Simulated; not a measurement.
## Notes on MgB4

```yaml
crystal:
  lattice:
    - [4.11999, -0.00002, -0.00022]
    - [-0.00002, 4.07353, 0.00030]
    - [-0.90792, 0.00044, 5.96012]
  atoms:
    - { symbol: B, position: [0.74679, 0.29877, 0.75264] }
    - { symbol: B, position: [0.25590, 0.81951, 0.76050] }
    - { symbol: B, position: [0.26520, 0.70459, 0.25655] }
    - { symbol: B, position: [0.75866, 0.19853, 0.24890] }
    - { symbol: B, position: [0.59986, 0.89331, 0.39693] }
    - { symbol: B, position: [0.40610, 0.38115, 0.10453] }
    - { symbol: B, position: [0.40003, 0.12430, 0.59322] }
    - { symbol: B, position: [0.61655, 0.60695, 0.90097] }
    - { symbol: Mg, position: [0.99409, 0.98823, 0.99268] }
    - { symbol: Mg, position: [0.99578, 0.49584, 0.48854] }
```

Level: r2SCAN, no spin polarisation; 500 eV; 5×5×3 Γ-centred mesh; fermi-dirac occupations (width 0.0286 eV); the program, fixed geometry.

**Question.** Which element gives electrons and which takes them?

**Answer.** Bader charges in e: Mg +1.53, B -0.59 to -0.18. In the mean Mg gives up most and B takes most.

**Question.** Is the cell too large or too small?

**Answer.** The pressure is 16.8 GPa (compression positive), so with the atoms held at these fractions the cell would first expand; the forces are large, so a full relaxation may end otherwise. The principal stresses 6.7, 12.0, 31.6 GPa differ, so its shape would change too.

**Question.** Is it stable against the elements?

**Answer.** 1.62 eV an atom against the elements' usual phases (free molecules for gases, crystals otherwise, with no correction for O₂ or N₂), so at this geometry it isn't bound against them. Relaxing would lower it.

**Question.** Metal or insulator?

**Answer.** It is a metal, with about 3.7 states/eV a cell as the mean within 0.25 eV of the Fermi level, mostly B p (82 %) and B s (14 %).

Origin: a cell with some sites substituted, so it need not be a known compound. Caveats: the k mesh is coarse if the cell is a metal; atoms or cell far from equilibrium.

The run behind this (10 atoms in its input) took 2.2 min of wall time on 2 threads (processor not recorded). The program was a development build.
